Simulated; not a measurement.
LaTeF, a known structure type with other elements, at an estimated volume

```xyz
12
Lattice="7.4533 0.0478 -0.0425 0.0255 3.9339 0.0469 -0.0559 0.1157 9.7806" Properties=species:S:1:pos:R:3 pbc="T T T"
La    1.6571    1.0287    3.3493
La    2.0178    3.0938    8.3213
La    5.3925    1.0180    1.5070
La    5.8099    3.0974    6.3838
F     0.6639    0.9644    0.3748
F     3.0328    3.0428    5.2600
F     4.3466    1.0561    4.4962
F     6.7538    3.1063    9.4355
Te    0.6449    1.0826    6.3812
Te    3.0008    2.9773    1.4992
Te    4.4179    1.0556    8.3406
Te    6.8236    3.1481    3.4024
```

The numbers come from plane-wave PAW DFT: r2SCAN, no spin polarisation, 500 eV, 3×5×2 (shifted by 0, 0, 0.5 steps) k points, fermi-dirac occupations (width 0.0265 eV). Nothing was relaxed.

(1) Metal or insulator? Give the gap.

(2) Which atom feels the largest force, and which way?

(3) Describe some of the short contacts.

(4) Is the cell too large or too small?

(5) What is the character of the valence top and the conduction bottom?

Origin: a known structure type with other elements, at an estimated volume, so it need not be a known compound. Caveats: an odd or shifted mesh can miss the band edges, so this level's true gap may be smaller; no spin-orbit coupling, which can shift this gap by tenths of an eV; atoms or cell far from equilibrium; f levels without a U or exact exchange are poorly placed.

## Answers

(1) The gap on the k mesh is 0.85 eV; the mesh may miss the band edges, so the true gap of this level can be smaller.

(2) The largest is on La1: 3.34 eV/Å, components (2.58, 0.10, 2.12). It makes 16° with the line to a nearest neighbour, F7 at 2.92 Å, pointing towards it.

(3) F–F at 2.47 Å: least valence density 0.13 e/Å³ and ELF 0.03 there, a closed-shell (ionic or weak) contact. La–F at 2.92 Å: least valence density 0.11 e/Å³ and ELF 0.05 there. La–Te at 2.94 Å: least valence density 0.34 e/Å³ and ELF 0.38 there. Both are smooth PAW fields, read partly inside the augmentation spheres.

(4) The pressure is 6.2 GPa (compression positive), so with the atoms held at these fractions the cell would first expand; the forces are large, so a full relaxation may end otherwise. The principal stresses -1.2, 4.1, 15.7 GPa differ, so its shape would change too.

(5) Within 0.7 eV of the edges, the states project mainly on Te p (56 %) and F p (25 %) below the gap and on La d (73 %) and La f (14 %) above it.

Run time: the run behind this (12 atoms in its input) took 1.8 min on one thread (processor not recorded). Command: `dft run input.yaml --threads 1 --pin off --max-ram 2560MiB --backend cpu --events-out ev --progress --plain --runs-dir out`. The program was a development build.
